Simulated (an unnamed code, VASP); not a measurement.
One calculation of SnS2, two programs

```
Sn S
1.0
     1.78954    1.03319    6.08114
    -1.78954    1.03319    6.08114
     0.00000   -2.06638    6.08114
Sn S
1 2
Direct
  0.00000 0.00000 0.00000
  0.42113 0.42113 0.42113
  0.24553 0.24553 0.24553
```

Alike in both runs: task single point; functional PBE; k mesh 6 × 6 × 6; no spin polarisation.

|  | VASP | unnamed code |
| --- | --- | --- |
| version | VASP 6.6.1 | unnamed code |
| potentials or method | VASP PAW PBE potentials, release 64 (Sn_d, S) | plane waves |
| plane-wave cutoff (eV) | 520 | 420 |
| occupations | gaussian, width 0.01 eV | fixed |
| valence electrons in the cell | 26 | 26 |

```csv
,VASP,unnamed code,unnamed code less VASP
gap on the k mesh at the Fermi level (eV),0.57,0.55,-0.021
pressure (GPa),2.9,3.0,+0.12
rms of the force components (eV/Å),0.098,0.103,+0.0050
```

Atom by atom the forces differ by 0.005 eV/Å (rms over components).

Caveats: spin-orbit coupling is left out, which moves the levels of the heavy elements. A k mesh can miss the band edges.

Run times:

- unnamed code: 1.8 s of wall time on 4 threads (processor not recorded), started by `dft run input.yaml --threads 4 --pin off --max-ram 3686MiB --backend cpu --events-out ev --progress --plain --runs-dir out`.

Each run was timed once on a shared host, so it is rough. A time includes anything else that the run computed. The unnamed code was a development build. These times show the scale of the cost.
